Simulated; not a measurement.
Method: DFT PBE, scalar-relativistic, plane waves, PAW. All cells share a 420 eV cutoff and Γ-centred k meshes spaced about 0.3 Å⁻¹ or finer (0.25 for metals, 2π included). No spin polarisation in the final relaxations.

All energies are static (0 K, no zero-point motion). All come from trial cells, and lower structures may exist.

Task: Which of these relaxed structures of LaTlCl4 is the lowest in energy?
A.

```xyz
6
Lattice="4.3017 0.0000 0.0000 0.0000 4.6273 6.4359 0.0000 -4.6273 6.4359" Properties=species:S:1:pos:R:3 pbc="T T T"
La    2.1508    0.0000    5.3709
Tl    0.0000    0.0000    9.1877
Cl    0.0000    1.6841    4.5122
Cl    2.1508    1.6988    7.5138
Cl    0.0000   -1.6841    4.5122
Cl    2.1508   -1.6988    7.5138
```

B.

```xyz
6
Lattice="4.9007 0.0000 0.0000 0.0000 4.9007 0.0000 0.0000 0.0000 7.7049" Properties=species:S:1:pos:R:3 pbc="T T T"
La    0.0000    0.0000    0.0000
Tl    2.4504    2.4504    3.8524
Cl    2.4504    0.0000    6.0546
Cl    0.0000    2.4504    1.6502
Cl    2.4504    0.0000    1.6502
Cl    0.0000    2.4504    6.0546
```

C.

```xyz
6
Lattice="4.9968 -5.1841 0.0000 4.9968 5.1841 0.0000 0.0000 0.0000 4.4629" Properties=species:S:1:pos:R:3 pbc="T T T"
La    4.9968    0.0000    2.2314
Tl    0.0000    0.0000    0.0000
Cl    7.7310    0.0000    2.2314
Cl    4.9968   -1.7955    0.0000
Cl    4.9968    1.7955    0.0000
Cl    2.2626    0.0000    2.2314
```

Result: B. It has La and Tl ordered on fluorite sites, space group P4/mmm (No. 123); the next, C, with La and Tl ordered on rutile sites, space group Cmmm (No. 65), lies 16 meV/atom higher. Counting Cl atoms around La and Tl (those within 1.25 times the shortest such distance or 1.15 times the sum of covalent radii; the shortest distance is added where it is long for a bond), the lowest has La 8, Tl 8 from 3.3 Å and the next has La 6, Tl 6 from 3.2 Å.

These runs have no spin–orbit coupling, which can matter for Tl. With atoms moved at random, P4/mmm and Cmmm came back. Without a clear test, and held by symmetry: Amm2.

Some structure types and database cells were kept out of the candidates from the start, so a known form may be missing.

Time and hardware: 6 of the runs behind this (PBE cell relaxation; inputs of 6 atoms) took 23 s to 1.7 min of wall time each (median 77 s), on one thread of Intel Xeon at 2.7 GHz. Launch command: `dft run input.yaml --threads 1 --pin off --max-ram 2560MiB --backend cpu --events-out ev --progress --plain --runs-dir out`. The hosts were shared, so the times are rough. The program was a development build.
